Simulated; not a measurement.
## Rb$_{2}$IrCl$_{6}$: input and output

The input, for the program (plane waves, PAW):

```yaml
crystal:
  lattice:
    - [0.0, 5.005591, 5.005591]
    - [5.005591, 0.0, 5.005591]
    - [5.005591, 5.005591, 0.0]
  atoms:
    - { symbol: Ir, position: [0.0, 0.0, 0.0] }
    - { symbol: Rb, position: [0.25, 0.25, 0.25] }
    - { symbol: Rb, position: [0.75, 0.75, 0.75] }
    - { symbol: Cl, position: [0.77, 0.23, 0.23] }
    - { symbol: Cl, position: [0.23, 0.77, 0.23] }
    - { symbol: Cl, position: [0.23, 0.77, 0.77] }
    - { symbol: Cl, position: [0.77, 0.23, 0.77] }
    - { symbol: Cl, position: [0.23, 0.23, 0.77] }
    - { symbol: Cl, position: [0.77, 0.77, 0.23] }
  symmetry: { tolerance: 0.0003 }
kpoints:
  mp_grid: { grid: [5, 5, 5], shift: [0, 0, 0] }
  band_path:
    path:
      - [0.0, 0.0, 0.0]
      - [0.5, 0.0, 0.5]
      - [0.625, 0.25, 0.625]
      - [0.375, 0.375, 0.75]
      - [0.0, 0.0, 0.0]
      - [0.5, 0.5, 0.5]
      - [0.5, 0.25, 0.75]
      - [0.5, 0.0, 0.5]
    npoints: 8
magnetization:
  spin_polarized: false
scf:
  occupations: { method: methfessel_paxton, width: 0.0291 }
  lower_state_search: "off"
  max_iter: 200
hamiltonian:
  pseudopotentials: { kind: paw }
  xc: pbe
basis:
  ecutwfc: 420
  fft_grid_basis: typed
output:
  forces: true
  stress: true
  eigenvalues: true
  bader: true
  populations: true
  elf: true
  write_potential: true
  volumetric_format: npy
  dos:
    e_range: [-12, 8]
    de: 0.05
    projected: { site_lists: { Cl: [Cl], Ir: [Ir], Rb: [Rb] } }
checkpoint:
  read: saved_state
```

The run starts from an earlier solution of this cell. 

Output (shortened):

```
SCF iter   1: F=—  Δρ=2.96e-4  dr2=2.91e-4
SCF iter   2: F=—  S|Δr|=    0.00e0  Δρ=2.29e-4  dr2=1.87e-4
SCF iter   3: F=—  S|Δr|=    0.00e0  Δρ=4.59e-5  dr2=8.08e-6
SCF iter   4: F=—  S|Δr|=    0.00e0  Δρ=1.63e-5  dr2=1.37e-6
SCF iter   5: F=—  S|Δr|=    0.00e0  Δρ=1.15e-5  dr2=7.30e-7
SCF iter   6: F=—  S|Δr|=    0.00e0  Δρ=7.99e-6  dr2=3.87e-7
SCF iter   7: F=-24957.7599 eV  S|Δr|=    0.00e0  Δρ=1.36e-6  dr2=1.04e-8
Free energy (F): -24957.7599 eV
Harris-Foulkes:  -24957.7599 eV  (|F-HF|=7.45e-9)
Internal energy: -24957.7603 eV  (E = F + TS)
E sigma→0 (E₀):  -24957.7600 eV
Entropy (-TS):   0.0004 eV (0.043 meV/atom)
Fermi energy:    3.5808 eV
--- Stress (GPa, compression-positive) ---
        2.2172       0.0000       0.0000
        0.0000       2.2172       0.0000
        0.0000       0.0000       2.2172
  P = ⅓ Tr σ = 2.2172 GPa (22.172 kbar)
--- Löwdin populations: 9 sites ---
  site symbol       q [e]
     0     Ir     16.0416
     1     Rb      8.2611
     2     Rb      8.2611
     3     Cl      7.3495
     4     Cl      7.3495
     5     Cl      7.3495
     6     Cl      7.3495
     7     Cl      7.3495
     8     Cl      7.3495
  spilling = 0.0044 (of n_electrons = 77.0000)
--- Bader charges: 9 sites ---
  site symbol  charge [e]  shift [e]
     0     Ir      1.1430     0.0134
     1     Rb      0.8702     0.0000
     2     Rb      0.8702     0.0000
     3     Cl     -0.4806     0.0022
     4     Cl     -0.4806     0.0022
     5     Cl     -0.4806     0.0022
     6     Cl     -0.4806     0.0022
     7     Cl     -0.4806     0.0022
     8     Cl     -0.4806     0.0022
```

Total energies depend on the potentials used, so only differences within one code and one set of settings carry meaning.

Origin: a known structure type with other elements, at an estimated volume, so it need not be a known compound. Caveats: many states at the Fermi level without spin polarisation, so a magnetic state may lie lower.

Cost: the run behind this (9 atoms in its input) needed 58 s of wall time on one thread (processor not recorded). The program was a development build.
